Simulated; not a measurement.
# LuTe (rocksalt): how the settings move a single-point run

Aim: see which settings change the result for LuTe (rocksalt), by how much, and at what cost.

Program: an electronic-structure code. Level of theory: reference: DFT PBE, scalar-relativistic, plane waves, PAW. These are calculated values, not measurements.

1 further run of the same task is left out (set aside as unsound or not needed).

**1. The system as given**

It takes space group Fm-3m (No. 225, cubic). The conventional cell has a = 6.046 Å, b = 6.046 Å, c = 6.046 Å, α = 90.00°, β = 90.00°, γ = 90.00°. Lu (site symmetry m-3m) is surrounded by 6 Te at 3.02 Å. Around Te (site symmetry m-3m) lie 6 Lu at 3.02 Å.

As a file:

```xyz
2
Lattice="0.0000 3.0229 3.0229 3.0229 0.0000 3.0229 3.0229 3.0229 0.0000" Properties=species:S:1:pos:R:3 pbc="T T T"
Lu    3.0229    3.0229    3.0229
Te    0.0000    0.0000    0.0000
```

**2. The reference run**

The input, input.yaml:

```yaml
crystal:
  lattice:
    - [0.0, 3.0229175045, 3.0229175045]
    - [3.0229175045, 0.0, 3.0229175045]
    - [3.0229175045, 3.0229175045, 0.0]
  atoms:
    - { symbol: Lu, position: [0.5, 0.5, 0.5] }
    - { symbol: Te, position: [0.0, 0.0, 0.0] }
basis:
  ecutwfc: 420
  ecutrho_ratio: 4
kpoints:
  mp_grid: { grid: [10, 10, 10] }
hamiltonian:
  xc: pbe
scf:
  occupations: { method: gaussian, width: 0.05 }
output:
  forces: true
  stress: true
  eigenvalues: true
```

Started as:

```console
> dft run input.yaml --threads 2 --pin off --max-ram 3072MiB --backend cpu --events-out ev --progress --plain --runs-dir out
```

**3. Changing settings: ecutwfc 700 eV, xc_grid 1, scf.algorithm direct_min**

Changes to input.yaml since step 2:

```diff
@@ -9,4 +9,5 @@
 basis:
-  ecutwfc: 420
+  ecutwfc: "700 eV"
   ecutrho_ratio: 4
+  xc_grid: 1
 kpoints:
@@ -17,2 +18,3 @@
   occupations: { method: gaussian, width: 0.05 }
+  algorithm: direct_min
 output:
@@ -20,2 +22,5 @@
   stress: true
-  eigenvalues: true
+  write_density: true
+  write_potential: true
+  elf: true
+  volumetric_format: npy
```

**4. Changed: ecutwfc 22.0 Ry, occupations.method methfessel_paxton, occupations.width 0.01**

Changes to input.yaml since step 2:

```diff
@@ -9,3 +9,3 @@
 basis:
-  ecutwfc: 420
+  ecutwfc: "22.0 Ry"
   ecutrho_ratio: 4
@@ -16,3 +16,3 @@
 scf:
-  occupations: { method: gaussian, width: 0.05 }
+  occupations: { method: methfessel_paxton, width: 0.01 }
 output:
@@ -20,2 +20 @@
   stress: true
-  eigenvalues: true
```

**5. Changed: pseudopotentials.kind nc, occupations.method tetrahedron_uncorrected, width left out**

Changes to input.yaml since step 2:

```diff
@@ -15,4 +15,5 @@
   xc: pbe
+  pseudopotentials: { kind: nc }
 scf:
-  occupations: { method: gaussian, width: 0.05 }
+  occupations: { method: tetrahedron_uncorrected }
 output:
@@ -20,2 +21 @@
   stress: true
-  eigenvalues: true
```

Q: Predict the outcome of this session. Wanted: for each run, ending; energy change; pressure; gap; force.

The runs gave:

```csv
run,ending,energy change,pressure (GPa),gap (eV),force (eV/Å),cycles,time
reference,converged,0,0.0,0.00,0.00,8,1.1 s
"1: ecutwfc 700 eV, xc_grid 1, scf.algorithm direct_min",converged,-1.1 meV/atom,0.0,0.00,0.00,5,6.4 s
"2: ecutwfc 22.0 Ry, occupations.method methfessel_paxton, occupations.width 0.01",converged,+52.1 meV/atom (σ→0),0.2,0.00,0.00,6,0.67 s
"3: pseudopotentials.kind nc, occupations.method tetrahedron_uncorrected, width left out",converged,not comparable,-55.9,0.00,0.00,13,1.6 s
```

Times don't compare one to one where runs were asked for different outputs or read a saved state (see the inputs); cycles may leave out searches for a lower state.

Residual by cycle in the longest SCF loop of each run; runs are numbered as in the table. The quantity is the density residual dr2, in eV.

```csv
cycle,reference,run 1,run 2,run 3
1,0.00396,0.00392,0.00413,972
2,0.00123,0.00241,7.2e-4,180
3,9.3e-4,3.9e-5,7.1e-5,34.9
4,7.7e-5,4.8e-8,2.3e-5,9.4
5,6.2e-6,2.5e-8,1.7e-6,2.97
6,2.5e-6,-,3.7e-8,0.0314
8,5.8e-9,-,-,0.00911
9,-,-,-,0.00156
10,-,-,-,2.8e-5
11,-,-,-,4.8e-6
12,-,-,-,9.4e-7
13,-,-,-,3.1e-8
```

What this shows: Runs 2 and 3 ran under the cutoff that the potentials recommend, as the log warns, so basis error is mixed into their values, and swamps them where the cutoff is far short.

Run times: 4 timed runs behind this (inputs of 2 atoms) took 0.67 to 6.4 s of wall time each, on 2 threads of Intel Xeon 6975P-C (Granite Rapids). Among them: PBE single point, 1.1 s. The hosts were shared, and the program was a development build.
